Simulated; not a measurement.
# MoSi2P4: the band gap up the ladder of functionals

The task here is to estimate one member of a computed series from the others.

The runs shown are made with an electronic-structure code. PAW datasets, plane waves. (Calculated; spin-unpolarised; the phase may be known or hypothetical.)

**The system as given**

The cell was relaxed beforehand with r2SCAN.

The sheet's in-plane cell has a = 3.465 Å, b = 3.465 Å (γ = 120.0°), and its outermost atoms lie 9.29 Å apart along the normal. Near Mo stand 6 P at 2.45 Å; near P stand 1 Si at 2.23 Å and 3 Mo at 2.45 Å; near Si stand 4 P at 2.23–2.24 Å; near P stand 3 Si at 2.24 Å.

Coordinates:

```cif
data_structure
_symmetry_space_group_name_H-M 'P 1'
_symmetry_Int_Tables_number 1
_cell_length_a 3.4645
_cell_length_b 3.4645
_cell_length_c 41.6214
_cell_angle_alpha 90.000
_cell_angle_beta 90.000
_cell_angle_gamma 120.000
_cell_volume 432.65
loop_
_atom_site_label
_atom_site_type_symbol
_atom_site_fract_x
_atom_site_fract_y
_atom_site_fract_z
_atom_site_occupancy
Mo1 Mo 0.00000 0.00000 0.31234 1
P1 P 0.33333 0.66667 0.34634 1
P2 P 0.33333 0.66667 0.27834 1
Si1 Si 0.33333 0.66667 0.39989 1
Si2 Si 0.33333 0.66667 0.22479 1
P3 P 0.66667 0.33333 0.42397 1
P4 P 0.66667 0.33333 0.20070 1
```
The sheet repeats along a and b alone.

The first run:

Input file input.yaml:

```yaml
crystal:
  lattice:
    - [3.4645440118, 0.0, 0.0]
    - [-1.7322720059, 3.0003831268, 0.0]
    - [0.0, 0.0, 41.6213728056]
  atoms:
    - { symbol: Mo, position: [0.0, 0.0, 0.3123395295] }
    - { symbol: P, position: [0.3333333333, 0.6666666667, 0.3463380035] }
    - { symbol: P, position: [0.3333333333, 0.6666666667, 0.2783410555] }
    - { symbol: Si, position: [0.3333333333, 0.6666666667, 0.3998856198] }
    - { symbol: Si, position: [0.3333333333, 0.6666666667, 0.2247934392] }
    - { symbol: P, position: [0.6666666667, 0.3333333333, 0.4239748572] }
    - { symbol: P, position: [0.6666666667, 0.3333333333, 0.2007042018] }
  periodic: [true, true, false]
kpoints:
  mp_grid: { grid: [12, 12, 1] }
  band_path:
    path:
      - [0, 0, 0]
      - [0.5, 0, 0]
      - [0.3333333333333, 0.3333333333333, 0]
      - [0, 0, 0]
    npoints: 10
hamiltonian:
  xc: pbe
scf:
  occupations: { method: fermi_dirac, width: 0.02 }
  n_extra_bands: 5
output:
  forces: true
  stress: true
  eigenvalues: true
```

On the command line:

```
> dft run input.yaml --threads 4 --pin off --max-ram 5529MiB --backend cpu --events-out ev --progress --plain --runs-dir out
```

Steps of the session up to this table: Band structure with PBE; Single point with r2SCAN; HSE06 at the same geometry; PBE+SOC; Single point with PBE0.

One table of the session follows, with a row left open; its other results are not shown here.

| level | gap (eV) |
| --- | --- |
| PBE | 0.67 |
| r2SCAN | 0.74 |
| HSE06 | 0.96 |
| PBE+SOC | ? |
| PBE0 | 1.55 |

Q: Estimate the row for PBE+SOC from the others.

**Answer.** gap (eV): 0.60. In the column «gap (eV)» it is the lowest.

Meshes: PBE 12×12×1, r2SCAN 12×12×1, HSE06 6×6×1, PBE+SOC 12×12×1, PBE0 6×6×1

Against HSE06, PBE is short by 0.29 eV, at 69 % of it, and r2SCAN 77 %. PBE0 lies 0.59 eV above HSE06, which differs from it by screening the long-range exchange.

Limits of these values: Warnings in the runs' records: stress scf threshold loose, stress exchange threshold loose.

Time and hardware: 5 timed runs behind this (inputs of 7 atoms) took 5.1 to 97 s of wall time each (median 22 s), on 4 threads of AMD EPYC 9R45 (Zen 5). Among them: PBE band structure, 5.1 s; r2SCAN single point, 8.1 s; PBE0 single point, 94 s; HSE06 single point, 97 s. Each time covers all that its run computed. The hosts were shared with other jobs. The program was a development build.
